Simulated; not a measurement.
## NbC, one cell by several methods

```
Nb C
1.0
     0.00000    2.41979    2.41979
     2.41979    0.00000    2.41979
     2.41979    2.41979    0.00000
Nb C
1 1
Direct
  0.00000 0.00000 0.00000
  0.25000 0.25000 0.25000
```

Atoms are numbered in the order listed.

The structure comes from a relaxation in the same program, started in the zincblende type, and has space group F-43m. Whether it is a known phase or the ground state wasn't checked.

Spin polarisation is left out, and whether a magnetic state lies lower isn't shown here.

Levels of theory: DFT, PBE, PAW with the program's default frozen-core files, scalar-relativistic; DFT, PBE, all-electron LAPW, scalar-relativistic.

For PAW: a Γ-centred 12×12×12 k mesh, Fermi–Dirac smearing of 0.05 eV, cutoff 420 eV, no spin polarisation. LAPW targets a basis error of 0.5 meV/atom. The runs share mesh, smearing and spin set-up. Plane-wave (PAW) pressures include the program's estimate of the Pulay term.

Stress and pressure are positive in compression.

Levels count from the Fermi level.

PAW results:

```
                      quantity     PAW
                pressure (GPa)    0.00
highest filled level at L (eV)  -3.629
  lowest empty level at L (eV)   1.651
highest filled level at Γ (eV)  -4.289
  lowest empty level at Γ (eV)   0.927
highest filled level at X (eV)  -0.909
  lowest empty level at X (eV)   2.271
```

Question: What does all-electron LAPW give for the same quantities?

Answer: 
```
                      quantity    LAPW
                pressure (GPa)    0.00
highest filled level at L (eV)  -3.628
  lowest empty level at L (eV)   1.653
highest filled level at Γ (eV)  -4.288
  lowest empty level at Γ (eV)   0.927
highest filled level at X (eV)  -0.909
  lowest empty level at X (eV)   2.275
```

Run times: of two timed runs behind this (inputs of 2 atoms), the shorter took 23 s of wall time and the longer 38 s, on one thread (processor not recorded). The program was a development build.
